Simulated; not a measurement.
Steps from a short run of molecular dynamics on a 2×2×1 supercell (12 atoms) of WSe2 (CdI2 type), relaxed with r2SCAN+rVV10; forces from PBEsol in a plane-wave code, 3×3×2 mesh, Fermi-Dirac smearing of 0.039 eV, a Nosé-Hoover thermostat at fixed volume, set at 450 K. Classical nuclei, no spin polarisation; a few dozen steps show the first response, not equilibrium. The structure comes from a prototype and may be hypothetical.

Cell vectors in Å:
```
 6.6307  0.0000  0.0000
-3.3153  5.7423  0.0000
 0.0000  0.0000  6.5192
```

Q: At 3 fs the positions in Å are
```
W    0.001   0.010  -0.005
Se   0.003   1.907   1.681
Se   1.651   0.956   4.842
W   -1.655   2.863   0.010
Se  -1.658   4.783   1.677
Se  -0.011   3.826   4.838
W    3.312   0.005  -0.003
Se   3.326   1.910   1.678
Se   4.978   0.964   4.841
W    1.653   2.868   0.002
Se   1.659   4.782   1.673
Se   3.321   3.832   4.840
```
What are the forces, and how far does the free energy (smearing included) lie above that of step 0, with the atoms on their sites?

A: 0.2 meV an atom; forces in eV/Å:
```
W   -0.013   0.076   0.085
Se   0.025   0.041   0.108
Se   0.083   0.041  -0.107
W    0.092  -0.042  -0.161
Se   0.009   0.036  -0.021
Se   0.110   0.019   0.069
W    0.016   0.016   0.031
Se  -0.129   0.009   0.056
Se  -0.072  -0.063  -0.063
W   -0.049  -0.098  -0.099
Se  -0.011   0.028  -0.009
Se  -0.061  -0.062   0.110
```

Q: At 12 fs the positions in Å are
```
W    0.005   0.040  -0.020
Se   0.012   1.888   1.694
Se   1.633   0.955   4.837
W   -1.646   2.840   0.038
Se  -1.657   4.777   1.679
Se  -0.045   3.820   4.824
W    3.303   0.018  -0.012
Se   3.356   1.898   1.684
Se   4.991   0.985   4.837
W    1.640   2.858   0.006
Se   1.663   4.771   1.660
Se   3.339   3.844   4.835
```
What are the forces, and how far does the free energy (smearing included) lie above that of step 0, with the atoms on their sites?

A: 3.1 meV an atom; forces in eV/Å:
```
W   -0.067   0.313   0.353
Se   0.098   0.144   0.312
Se   0.339   0.164  -0.324
W    0.384  -0.188  -0.620
Se   0.029   0.129  -0.195
Se   0.410   0.081   0.367
W    0.062   0.095   0.120
Se  -0.505   0.021   0.127
Se  -0.278  -0.226  -0.139
W   -0.207  -0.412  -0.348
Se  -0.035   0.103  -0.143
Se  -0.230  -0.225   0.490
```

Q: At 15 fs the positions in Å are
```
W    0.006   0.051  -0.025
Se   0.016   1.882   1.698
Se   1.627   0.955   4.835
W   -1.643   2.832   0.047
Se  -1.657   4.775   1.680
Se  -0.055   3.818   4.820
W    3.300   0.023  -0.015
Se   3.366   1.893   1.686
Se   4.995   0.991   4.835
W    1.635   2.854   0.007
Se   1.664   4.767   1.656
Se   3.345   3.847   4.834
```
What are the forces, and how far does the free energy (smearing included) lie above that of step 0, with the atoms on their sites?

A: 4.5 meV an atom; forces in eV/Å:
```
W   -0.087   0.386   0.443
Se   0.118   0.173   0.369
Se   0.422   0.201  -0.393
W    0.481  -0.235  -0.757
Se   0.033   0.155  -0.251
Se   0.497   0.102   0.455
W    0.076   0.126   0.146
Se  -0.621   0.023   0.151
Se  -0.341  -0.273  -0.162
W   -0.261  -0.514  -0.413
Se  -0.039   0.125  -0.182
Se  -0.280  -0.269   0.594
```

Q: At 18 fs the positions in Å are
```
W    0.007   0.061  -0.029
Se   0.019   1.876   1.704
Se   1.622   0.955   4.833
W   -1.639   2.824   0.055
Se  -1.657   4.774   1.680
Se  -0.065   3.816   4.816
W    3.298   0.027  -0.018
Se   3.374   1.889   1.688
Se   4.998   0.997   4.833
W    1.631   2.850   0.008
Se   1.666   4.764   1.651
Se   3.350   3.850   4.834
```
What are the forces, and how far does the free energy (smearing included) lie above that of step 0, with the atoms on their sites?

A: 5.8 meV an atom; forces in eV/Å:
```
W   -0.104   0.452   0.531
Se   0.136   0.200   0.419
Se   0.502   0.232  -0.457
W    0.575  -0.277  -0.884
Se   0.035   0.177  -0.304
Se   0.577   0.123   0.535
W    0.089   0.155   0.169
Se  -0.728   0.027   0.173
Se  -0.399  -0.316  -0.181
W   -0.315  -0.611  -0.467
Se  -0.041   0.147  -0.219
Se  -0.326  -0.308   0.686
```

Q: At 21 fs the positions in Å are
```
W    0.008   0.072  -0.033
Se   0.023   1.870   1.710
Se   1.618   0.955   4.830
W   -1.636   2.816   0.063
Se  -1.657   4.773   1.680
Se  -0.074   3.814   4.813
W    3.295   0.032  -0.021
Se   3.382   1.885   1.690
Se   5.001   1.003   4.831
W    1.626   2.846   0.009
Se   1.667   4.761   1.647
Se   3.355   3.853   4.834
```
What are the forces, and how far does the free energy (smearing included) lie above that of step 0, with the atoms on their sites?

A: 6.8 meV an atom; forces in eV/Å:
```
W   -0.119   0.508   0.613
Se   0.149   0.226   0.461
Se   0.575   0.258  -0.515
W    0.666  -0.312  -0.998
Se   0.035   0.195  -0.353
Se   0.648   0.142   0.606
W    0.101   0.181   0.191
Se  -0.825   0.031   0.191
Se  -0.452  -0.356  -0.197
W   -0.370  -0.699  -0.512
Se  -0.041   0.168  -0.252
Se  -0.369  -0.342   0.767
```

Q: At 27 fs the positions in Å are
```
W    0.010   0.094  -0.041
Se   0.030   1.859   1.723
Se   1.610   0.957   4.822
W   -1.627   2.799   0.078
Se  -1.657   4.770   1.678
Se  -0.090   3.811   4.809
W    3.289   0.042  -0.026
Se   3.394   1.877   1.696
Se   5.006   1.013   4.825
W    1.615   2.837   0.010
Se   1.669   4.756   1.636
Se   3.363   3.857   4.838
```
What are the forces, and how far does the free energy (smearing included) lie above that of step 0, with the atoms on their sites?

A: 7.7 meV an atom; forces in eV/Å:
```
W   -0.135   0.597   0.754
Se   0.163   0.273   0.518
Se   0.696   0.290  -0.604
W    0.835  -0.367  -1.185
Se   0.032   0.220  -0.439
Se   0.765   0.175   0.718
W    0.121   0.221   0.231
Se  -0.981   0.048   0.209
Se  -0.537  -0.424  -0.218
W   -0.478  -0.847  -0.574
Se  -0.036   0.204  -0.308
Se  -0.442  -0.390   0.898
```

Overlapping bands make a metal at that level, for which these meshes are coarse; small forces, stresses and energy differences are uncertain. A small overlap in a semilocal functional can be an artefact that a hybrid or GW lifts.

Time and hardware: the PBEsol dynamics run behind this (12 atoms in its input) took 2.9 min of wall time on 4 threads of Arm Neoverse N1. The command was `dft run input.yaml --threads 4 --pin off --max-ram 3686MiB --backend cpu --events-out ev --progress --plain --runs-dir out`. The host was shared, so the time is rough. The program was a development build.
